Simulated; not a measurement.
An ordered 4-atom cell of B2AsN on the zincblende lattice was relaxed with r2SCAN, strained in 2 ways (changes of length per length), its atoms relaxed again with r2SCAN, and run with PBE in a plane-wave code. Spin-unpolarised throughout. Whether this structure exists isn't addressed.

Uniaxial -0.95 % along x, other directions held. Input:
```yaml
crystal:
  lattice:
    - [2.9602573782, 0.0, 0.0]
    - [0.0, 2.9886495489, 0.0]
    - [0.0, 0.0, 4.2744726806]
  atoms:
    - { symbol: "N", position: [0.0, 0.0, 0.0002650645] }
    - { symbol: B, position: [0.0, 0.5, 0.8019652305] }
    - { symbol: As, position: [0.5, 0.5, 0.4995288085] }
    - { symbol: B, position: [0.5, 0.0, 0.1982408965] }
kpoints:
  mp_grid: { grid: [8, 8, 6] }
  band_path:
    path:
      - [0.0, 0.0, 0.0]
      - [0.0, 0.5, 0.0]
      - [0.5, 0.5, 0.0]
      - [0.0, 0.0, 0.5]
      - [0.0, 0.5, 0.5]
      - [0.5, 0.5, 0.5]
      - [0.0, -0.032389, 0.0]
      - [0.0, -0.001302, -0.047852]
    npoints: 1
hamiltonian:
  xc: pbe
scf:
  occupations: { method: fermi_dirac, width: 0.02 }
  n_extra_bands: 5
output:
  forces: true
  stress: true
  eigenvalues: true
```

Main results, then levels in eV from the Fermi energy at the points of the path (names of the unstrained zone, bands numbered from 0):
```
Crystal: 4 atoms, lattice volume = 37.817 Å³
Basis set: ecut = 420 eV, 707 PW (Γ)
Symmetry: 4 space group operations
Space group: Pmm2 (ITA 25)
k-points: 100 of 384 (time reversal used)
Free energy (F): -5551.498843 eV
Fermi energy:    12.742823 eV
--- Forces (eV/Å), atoms counted from 1 ---
  atom   1  N       0.00000      0.00000    -0.01891
  atom   2  B       0.00000      0.00000      0.30284
  atom   3  As      0.00000      0.00000    -0.03772
  atom   4  B       0.00000      0.00000    -0.24622
--- Stress (GPa, compression-positive) ---
        6.449467       0.000000       0.000000
        0.000000       2.643731       0.000000
        0.000000       0.000000       4.329310
  P = ⅓ Tr σ = 4.4742 GPa (44.742 kbar)
```
```tsv
point	band_10	band_11	band_12	band_13	band_14	band_15
Γ	-1.417	-0.073	-0.064	0.024	2.787	3.936
X	-6.216	-5.372	-0.759	3.385	4.372	4.978
M	-5.637	-5.605	-4.417	1.015	1.201	2.456
Z	-4.719	-1.695	-1.502	0.928	2.737	5.640
R	-3.307	-2.927	-0.439	1.649	4.652	5.549
A	-7.029	-6.999	-6.724	4.433	5.389	5.464
(0,-0.032,0)	-1.460	-0.230	0.019	0.019	2.839	3.902
(0,-0.001,-0.048)	-1.494	-0.122	-0.021	-0.021	2.804	3.999
```

PBE gives no gap: the lowest nominally empty band dips 0.04 eV below the top of the last filled one (its bottom at Γ–Z (0.10 of the way from Γ), the top at Γ–X (0.06 of the way from Γ)), so the cell is a metal or semimetal at this level. The mean pressure at these positions is +4.47 GPa, compression counted positive.

Problem. Xy shear, engineering strain (angle) -2.72 % gives these blocks instead:
```yaml
crystal:
  lattice:
    - [2.9886495489, -0.0406456339, 0.0]
    - [-0.0406456339, 2.9886495489, 0.0]
    - [0.0, 0.0, 4.2744726806]
  atoms:
    - { symbol: "N", position: [0.0, 0.0, 0.0] }
    - { symbol: B, position: [0.0, 0.5, 0.8014307153] }
    - { symbol: As, position: [0.5, 0.5, 0.5] }
    - { symbol: B, position: [0.5, 0.0, 0.1985692847] }
kpoints:
  mp_grid: { grid: [8, 8, 6] }
  band_path:
    path:
      - [0.0, 0.0, 0.0]
      - [0.0, 0.5, 0.0]
      - [0.5, 0.5, 0.0]
      - [0.0, 0.0, 0.5]
      - [0.0, 0.5, 0.5]
      - [0.5, 0.5, 0.5]
      - [-0.023763, 0.020508, 0.0]
      - [0.0, 0.0, -0.060221]
    npoints: 1
```
What comes out?

Solution.
```
Crystal: 4 atoms, lattice volume = 38.173 Å³
Basis set: ecut = 420 eV, 727 PW (Γ)
Symmetry: 4 space group operations
Space group: C222 (ITA 21)
k-points: 84 of 384 (time reversal used)
Free energy (F): -5551.495423 eV
Fermi energy:    12.572135 eV
--- Forces (eV/Å), atoms counted from 1 ---
  atom   1  N       0.00000      0.00000      0.00000
  atom   2  B       0.00000      0.00000      0.27139
  atom   3  As      0.00000      0.00000      0.00000
  atom   4  B       0.00000      0.00000    -0.27139
--- Stress (GPa, compression-positive) ---
        2.137626       3.743048       0.000000
        3.743048       2.137626       0.000000
        0.000000       0.000000       3.426124
  P = ⅓ Tr σ = 2.5671 GPa (25.671 kbar)
```
```tsv
point	band_10	band_11	band_12	band_13	band_14	band_15
Γ	-1.369	-0.185	-0.075	0.069	2.743	3.945
X	-6.127	-5.315	-0.879	3.228	4.331	4.945
M	-5.685	-5.407	-4.359	0.930	1.371	2.331
Z	-4.644	-1.629	-1.609	0.924	2.690	5.632
R	-3.277	-2.894	-0.549	1.545	4.648	5.513
A	-6.900	-6.884	-6.662	4.464	5.256	5.670
(-0.024,0.021,0)	-1.407	-0.263	-0.005	-0.001	2.792	3.943
(0,0,-0.060)	-1.490	-0.252	-0.008	-0.008	2.770	4.010
```
With PBE the gap closes, the bands meeting at Γ–Z (0.12 of the way from Γ). The mean pressure at these positions is +2.57 GPa, compression counted positive.

The runs are scalar-relativistic, without spin-orbit coupling.

Timing: of two timed runs behind this (PBE single point; inputs of 4 atoms), the shorter took 3.5 s of wall time and the longer 4 s, on 4 threads of Arm Neoverse N1. Launch command: `dft run input.yaml --threads 4 --pin off --max-ram 3686MiB --backend cpu --events-out ev --progress --plain --runs-dir out`. The hosts were shared, so the times are rough. The program was a development build.
